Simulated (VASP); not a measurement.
# H₂Te: atomisation energy, by ENCUT and potentials

H₂Te, molecule in box, 3 atoms in the cell.

| ENCUT (eV) | Potentials | Atomisation energy (eV) | Shortest bond (Å) | Time (s) |
|---|---|---|---|---|
| 300 | Te, H_s | 6.11 | 1.660 | 144 |
| 450 | Te_GW, H_GW | 6.14 | 1.657 | 295 |
| 1050 | Te, H_h | 6.12 | 1.658 | 882 |

Limits: Spin-orbit coupling, left out here, lowers the free atoms of heavy p elements, by some tenths of an eV to about one.

## Input of the first row

INCAR.step1:
```
PREC = Accurate
ENCUT = 300
EDIFF = 1E-6
ISMEAR = 0
SIGMA = 0.002
LREAL = F
LASPH = T
ALGO = All
NELM = 300
LWAVE = F
LCHARG = F
METAGGA = R2SCAN
LMIXTAU = T
ISYM = 0
ISPIN = 2
MAGMOM = 2
ISEARCH = 1
LMAXMIX = 4
NBANDS = 9
```

INCAR.step2, as INCAR.step1 but for:
```
- MAGMOM = 2
- NBANDS = 9
+ MAGMOM = 1
+ NBANDS = 6
```

INCAR.step3:
```
PREC = Accurate
ENCUT = 300
EDIFF = 1E-6
ISMEAR = 0
SIGMA = 0.01
LREAL = F
LASPH = T
ALGO = Normal
NELM = 120
LWAVE = F
LCHARG = F
METAGGA = R2SCAN
LMIXTAU = T
ISYM = 0
IBRION = 2
NSW = 40
EDIFFG = -0.01
```

KPOINTS:
```
Automatic mesh
0
Gamma
  1 1 1
  0 0 0
```

POSCAR.step1:
```
Te
1.0
   12.0000000000      0.0000000000      0.0000000000
    0.0000000000     12.4000000000      0.0000000000
    0.0000000000      0.0000000000     12.8000000000
Te
1
Direct
    0.5000000000      0.5000000000      0.5000000000
```

POSCAR.step2:
```
H
1.0
   12.0000000000      0.0000000000      0.0000000000
    0.0000000000     12.4000000000      0.0000000000
    0.0000000000      0.0000000000     12.8000000000
H
1
Direct
    0.5000000000      0.5000000000      0.5000000000
```

POSCAR.step3:
```
TeH2
1.0
   11.9200000000      0.0000000000      0.0000000000
    0.0000000000     11.9200000000      0.0000000000
    0.0000000000      0.0000000000     11.9200000000
Te H
1 2
Direct
    0.5597613666      0.4439910447      0.5333761183
    0.5317879702      0.5803521550      0.5336908271
    0.4402386334      0.4196478450      0.4663091729
```

Commands (each step's output is kept before the next begins):
```
cat potpaw_PBE.64/Te/POTCAR > POTCAR
cp INCAR.step1 INCAR
cp POSCAR.step1 POSCAR
mpirun -np 4 vasp_gam > vasp.out
cat potpaw_PBE.64/H_s/POTCAR > POTCAR
rm WAVECAR CHG
cp INCAR.step2 INCAR
cp POSCAR.step2 POSCAR
mpirun -np 4 vasp_gam > vasp.out
cat potpaw_PBE.64/Te/POTCAR potpaw_PBE.64/H_s/POTCAR > POTCAR
rm WAVECAR CHG
cp INCAR.step3 INCAR
cp POSCAR.step3 POSCAR
mpirun -np 4 vasp_gam > vasp.out
```

Changes of the last row against the first:
```
(all steps)
- ENCUT = 300
+ ENCUT = 1050
- cat potpaw_PBE.64/H_s/POTCAR > POTCAR
- cat potpaw_PBE.64/Te/POTCAR potpaw_PBE.64/H_s/POTCAR > POTCAR
+ cat potpaw_PBE.64/H_h/POTCAR > POTCAR
+ cat potpaw_PBE.64/Te/POTCAR potpaw_PBE.64/H_h/POTCAR > POTCAR
```

VASP 6.6.1 took 144 s on 4 cores (Intel Xeon 6975P-C (Granite Rapids)), a shared host.
